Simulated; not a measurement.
# ZrSi (CrB type): other levels of theory at one geometry

An exercise on one series of results from a longer session: the logs are not shown, and one member is left open.

Computed with an electronic-structure code (DFT at several levels, plane waves, PAW, unless a step's input says otherwise).

## Starting point

The structure is orthorhombic, space group Cmcm (No. 63). Conventional cell: a = 3.777 Å, b = 9.961 Å, c = 3.766 Å, α = 90.00°, β = 90.00°, γ = 90.00°. Zr (site symmetry m2m) is surrounded by 7 Si at 2.75 to 2.92 Å. Si (site symmetry m2m) has 2 Si at 2.45 Å and 7 Zr at 2.75 to 2.92 Å in its first shell of neighbours.

Coordinates:

```cif
data_structure
_symmetry_space_group_name_H-M 'Cmcm'
_symmetry_Int_Tables_number 63
_cell_length_a 3.7768
_cell_length_b 9.9611
_cell_length_c 3.7660
_cell_angle_alpha 90.000
_cell_angle_beta 90.000
_cell_angle_gamma 90.000
_cell_volume 141.68
loop_
_atom_site_label
_atom_site_type_symbol
_atom_site_symmetry_multiplicity
_atom_site_Wyckoff_symbol
_atom_site_fract_x
_atom_site_fract_y
_atom_site_fract_z
_atom_site_occupancy
Zr1 Zr 4 c 0.00000 0.14515 0.75000 1
Si1 Si 4 c 0.00000 0.42108 0.75000 1
```

This cell comes from an earlier session at PBE: 17.710 Å³/atom at 0.00 GPa, on a 10×10×10 mesh, a metal on this mesh.

Levels to run: PBE+SOC; r²SCAN; PBEsol; LDA; HSE06. Hardware: 2 threads of Arm Neoverse N1, shared host.

Set-up of the first run:

input.yaml reads:

```yaml
crystal:
  lattice:
    - [1.8884238207, -4.9805387094, 0.0]
    - [1.8884238207, 4.9805387094, 0.0]
    - [0.0, 0.0, 3.7659891761]
  atoms:
    - { symbol: Zr, position: [0.8548547091, 0.1451452909, 0.25] }
    - { symbol: Zr, position: [0.1451452909, 0.8548547091, 0.75] }
    - { symbol: Si, position: [0.5789163636, 0.4210836364, 0.25] }
    - { symbol: Si, position: [0.4210836364, 0.5789163636, 0.75] }
basis:
  ecutwfc: 420
  ecutrho_ratio: 4
kpoints:
  mp_grid: { grid: [10, 10, 10] }
hamiltonian:
  xc: pbe
scf:
  occupations: { method: gaussian, width: 0.05 }
output:
  forces: true
  stress: true
  eigenvalues: true
  populations: true
  dos: { projected: true, de: 0.02 }
  write_density: true
  write_potential: true
  elf: true
  volumetric_format: npy
magnetization:
  noncollinear: true
  spin_orbit: true
```

Command:

```
dft run input.yaml --threads 2 --pin off --max-ram 2662MiB --backend cpu --events-out ev --progress --plain --runs-dir out
```

Among the steps run: PBE+SOC; r²SCAN; PBEsol; LDA; HSE06.

One table of the session follows, with a row left open; its other results are not shown here.

| level | pressure (GPa) |
| --- | --- |
| PBE | 0.0 |
| LDA | ? |
| PBEsol | -3.8 |
| PBE+SOC | 0.0 |
| r²SCAN | -0.7 |
| HSE06 | -2.3 |

Q: Estimate the row for LDA from the others.

As computed: pressure (GPa): -6.7. In the column «pressure (GPa)» it is the lowest.

The pressure runs from -6.7 GPa (LDA) to 0.0 GPa (PBE); a negative pressure means that level wants a smaller cell, a positive one a larger cell. Total energies of different levels have different zeros and can't be compared.

Caveats from the session: Warnings in the runs' records: stress scf threshold loose, stress exchange threshold loose, filled band counts differ across k points.

Wall time of the runs with 4 atoms in the input: LDA single point, 16 s; PBEsol single point, 16 s; r2SCAN single point, 49 s; PBE single point, 85 s; PBE single point with spin-orbit coupling, 2.2 min; HSE06 single point, 2.8 min. They ran on 2 threads of Arm Neoverse N1. The times give a sense of scale, and aren't a controlled comparison. The machines were shared, and the program was a development build.
